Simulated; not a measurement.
# Structure relaxation of CaCd2As2

Theory: DFT PBEsol, scalar-relativistic, plane waves, PAW.

The start puts CaCd2As2 on the sites of a reported KNi2S2 cell (I4/mmm, No. 139), with Ca in place of K, Cd in place of Ni, As in place of S, at a guessed volume.

Input of the last, converged step (default PAW datasets):

```yaml
crystal:
  lattice:
    - [-2.0811528312, 2.0811528312, 6.6502057466]
    - [2.0811528312, -2.0811528312, 6.6502057466]
    - [2.0811528312, 2.0811528312, -6.6502057466]
  atoms:
    - { symbol: Ca, position: [0.0, 0.0, 0.0] }
    - { symbol: Cd, position: [0.75, 0.25, 0.5] }
    - { symbol: Cd, position: [0.25, 0.75, 0.5] }
    - { symbol: As, position: [0.3902582687, 0.3902582687, 0.0] }
    - { symbol: As, position: [0.6097417313, 0.6097417313, 0.0] }
basis:
  ecutwfc: 420
kpoints:
  mp_grid: { grid: [12, 12, 12] }
hamiltonian:
  xc: pbesol
scf:
  occupations: { method: gaussian, width: 0.1 }
output:
  forces: true
  stress: true
  eigenvalues: true
relax:
  adjacent_minimum: "off"
  f_tol: 0.01
  max_steps: 80
  cell: { stress_tol: 0.05 }
```

Launched as:

```bash
dft run input.yaml --threads 1 --pin off --max-ram 2560MiB --backend cpu --events-out ev --progress --plain --runs-dir out
```

It took 83 s on 1 thread of Intel(R) Xeon(R) 6975P-C (Granite Rapids), on a shared host, peak memory 0.88 GiB.

The program printed at the end:

```
SCF converged after 6 iterations
Free energy (F): -27790.012326 eV
Harris-Foulkes:  -27790.012326 eV  (|F-HF|=1.09e-11)
Internal energy: -27790.009529 eV  (E = F + TS)
E sigma→0 (E₀):  -27790.010927 eV
Entropy (-TS):   -0.002797 eV (-0.559 meV/atom)
Fermi energy:    11.534380 eV
--- Per-component energies (eV) ---
  E_band       = -1457.842230
  E_kinetic    = 1494.231309
  E_local      = -11886.727518  (includes V_loc(G=0)·N_el)
  E_nonlocal   = -1201.389212
  E_hartree    = 5793.321406
  E_xc         = -646.000938
  E_vxc        = -773.344534  (∫ρ·V_xc dr)
  E_paw        = -12447.564313  (= ΣΔE_a)
  E_vpaw       = -677.254997  (= ΣTr[D̂ρ^β])
  E_aug_tail   = 0.000033  (compensation charges beyond the density's cutoff)
  E_ewald      = -8898.615867
  E_core_change = 2.735571  (= ΣΔE_core)
  E_smearing   = -0.002797  (= −TS)
  E_closure    = 0.000000  (closes the sum)
  Σ components = -27790.012326   (vs F -27790.012326, Δ=0.00e0)
--- Forces (eV/Å), atoms counted from 1 ---
  atom   1  Ca     0.00000000     0.00000000     0.00000000
  atom   2  Cd     0.00000000     0.00000000     0.00000000
  atom   3  Cd     0.00000000     0.00000000     0.00000000
  atom   4  As     0.00000000     0.00000000    -0.00180269
  atom   5  As     0.00000000     0.00000000     0.00180269
  max |Σ_I F_I| component: 2.60e-17 eV/Å
--- Stress (GPa, compression-positive) ---
        0.006744       0.000000       0.000000
        0.000000       0.006744       0.000000
        0.000000       0.000000       0.003194
  P = ⅓ Tr σ = 0.0056 GPa (0.056 kbar)
--- Relaxed structure (3 steps of the walk, 3 accepted, 1 SCFs on fresh bases) ---
  F+E_penalty+E_count = -27790.01232559 eV   max|allowed force component| = 1.803e-3 eV/Å   (the final SCF, on the basis selected at the relaxed cell)
  cell:  # Å, volume = 115.0633 Å³
    - [-2.078850, 2.078850, 6.656263]
    - [2.078850, -2.078850, 6.656263]
    - [2.078850, 2.078850, -6.656263]
  atoms:
    - { symbol: Ca, position: [0.000000, 0.000000, 0.000000] }
    - { symbol: Cd, position: [0.75, 0.25, 0.5] }
    - { symbol: Cd, position: [0.25, 0.75, 0.5] }
    - { symbol: As, position: [0.389954, 0.389954, 0.000000] }
    - { symbol: As, position: [0.610046, 0.610046, 0.000000] }
```

Total energies depend on the potentials used, so only differences within one code and one set of settings carry meaning.

The result has space group I4/mmm (No. 139). Ca has 8 As at 3.28 Å; Cd has 4 As at 2.79 Å and 4 Cd at 2.94 Å; As has 4 Cd at 2.79 Å, 1 As at 2.93 Å and 4 Ca at 3.28 Å.

Against the elements it lies at -0.42 eV/atom. Energies over the elements count from the elements' standard structures at the same level, with no empirical corrections.

For metals, differences of a few meV/atom aren't resolved.

Symmetry constrained the relaxation, so the result can be a saddle point.